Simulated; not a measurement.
Computed with DFT PBE, scalar-relativistic, plane waves, PAW. All cells share a 420 eV cutoff and Γ-centred k meshes spaced about 0.3 Å⁻¹ or finer (0.25 for metals, 2π included). No spin polarisation.

Relaxed structures of Mg4CdS3, with energies over the first row. Coordination counts S atoms around Cd and Mg (those within 1.25 times the shortest such distance or 1.15 times the sum of covalent radii; the shortest distance is added where it is long for a bond; a slash parts the counts of unlike sites).

```
#   form                                   sites  V (Å³/atom)               coordination  ΔE (meV/atom)
1  P-3m1              Mg 2d, 2d; Cd 1a; S 2d, 1b         19.8    Mg 3/6, Cd 6 from 4.4 Å              0
2   Pmm2  Mg 1a, 1c, 1d, 1b; Cd 1a; S 1c, 1d, 1b         23.1  Mg 1/4/5, Cd 2 from 3.7 Å            141
```

A further structure, relaxed alike:

```
Mg Cd S
1.0
     3.90151   -5.52956    0.00000
     3.90151    5.52956    0.00000
     0.00000    0.00000    3.68447
Mg Cd S
4 1 3
Direct
  0.26210 0.73790 0.00000
  0.27021 0.27021 0.50000
  0.72979 0.72979 0.50000
  0.73790 0.26210 0.00000
  0.00000 0.00000 0.00000
  0.50000 0.50000 0.00000
  0.50000 0.00000 0.50000
  0.00000 0.50000 0.50000
```

Question: Place it among the others.

Answer: It is the highest, 165 meV/atom above row 1, with space group Cmmm (No. 65) and 19.9 Å³/atom. Counting S atoms around Cd and Mg, this cell has Mg 4/5, Cd 10 from 3.9 Å and row 1 has Mg 3/6, Cd 6 from 4.4 Å. Mg on a site of symmetry m2m has 5 S at 2.63–2.69 Å and 1 Cd at 2.90 Å; around Mg on a site of symmetry 2mm lie 2 S at 2.57 Å, 2 S at 2.77 Å and 2 Cd at 2.80 Å; around Cd lie 6 Mg at 2.80–2.90 Å; around S on a site of symmetry mmm lie 6 Mg at 2.57–2.63 Å; 1 more site not described.

The k mesh leaves some 4 meV/atom of noise in the energy of each metallic cell. No dispersion correction is applied, so the spacing and binding between layers, chains or molecules are poorly described (Pmm2), and this can change margins and order among such cells. With atoms moved at random, row 1 came back. Row 2 and the further cell had no clear such test and can be saddle points.

Wall time of the runs, where recorded: PBE cell relaxation (3 runs, 8 atoms), 2.1 to 16 min each on one thread; PBE phonon run, 19 min on 3 threads. They ran on Arm Neoverse V2. Launch command of the longest: `dft run input.yaml --threads 3 --pin off --max-ram 7680MiB --backend cpu --events-out ev --progress --plain --runs-dir out`. This isn't a like-for-like benchmark. The hosts were shared with other jobs. The program was a development build.
